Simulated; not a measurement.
Computed with DFT PBE, scalar-relativistic, plane waves, PAW. Settings: cutoff 420 eV, Γ-centred meshes spaced at most about 0.3 Å⁻¹, and about 0.25 Å⁻¹ or finer for metals (2π included), Gaussian smearing. Collinear spin in cells that started with moments and kept them past the coarse steps, no spin elsewhere.

All energies are static (0 K, no zero-point motion). All come from trial cells, and lower structures may exist.

**Question.** Order these relaxed structures of Mn3C by energy, lowest first, with the energy over the lowest of them.
1.

Space group Ama2 (No. 40). a = 4.622 Å, b = 8.291 Å, c = 4.018 Å, α = 90.00°, β = 90.00°, γ = 90.00°
| atom | site | symmetry | x | y | z |
| --- | --- | --- | --- | --- | --- |
| Mn | 4a | ..2 | 0.0000 | 0.0000 | 0.4784 |
| Mn | 4b | m.. | 0.2500 | 0.2879 | 0.4005 |
| Mn | 4b | m.. | 0.2500 | 0.0906 | 0.9581 |
| C | 4b | m.. | 0.7500 | 0.1901 | 0.4130 |

2.

Space group Pm-3m (No. 221). a = 3.387 Å, b = 3.387 Å, c = 3.387 Å, α = 90.00°, β = 90.00°, γ = 90.00°
```
atom  site  symmetry       x       y       z
  Mn    3c    4/mm.m  0.0000  0.5000  0.5000
   C    1a      m-3m  0.0000  0.0000  0.0000
```

3.

Space group Fm-3m (No. 225). a = 5.332 Å, b = 5.332 Å, c = 5.332 Å, α = 90.00°, β = 90.00°, γ = 90.00°
```tsv
atom	site	symmetry	x	y	z
Mn	8c	-43m	0.2500	0.2500	0.7500
Mn	4b	m-3m	0.5000	0.0000	0.0000
C	4a	m-3m	0.0000	0.0000	0.0000
```

**Answer.** 1 (0 meV/atom), 3 (355 meV/atom), 2 (390 meV/atom). Forms: 1 Ama2, no spin; 3 BiF3 (D0_3) type, Fm-3m, moments up to 2.2 μB; 2 Cu3Au (L1_2) type, Pm-3m, moments up to 1.6 μB. Counting Mn atoms around C (those within 1.25 times the shortest such distance or 1.15 times the sum of covalent radii; a plus sign parts nearer from farther groups): cell 1 has C 5+2; cell 3 has C 8+6; cell 2 has C 12. Even the lowest lies +0.32 eV/atom against the elements.

Another magnetic order may lie lower. Trial moments died out on the coarse mesh in Ama2; another magnetic start might hold. Cells relaxed within their symmetry can be saddle points. Some candidate types were left out of the draw beforehand, so a known form may be missing.

Wall-clock times, where recorded: PBE single point (8 atoms), 68 s; PBE cell relaxation (3 runs, 4 to 8 atoms), 86 s to 8.8 min each. They ran on one thread of Intel Xeon at 2.7 GHz. Launch command: `dft run input.yaml --threads 1 --pin off --max-ram 2560MiB --backend cpu --events-out ev --progress --plain --runs-dir out`. Each time covers all that its run computed. The hosts were shared with other jobs. The program was a development build.
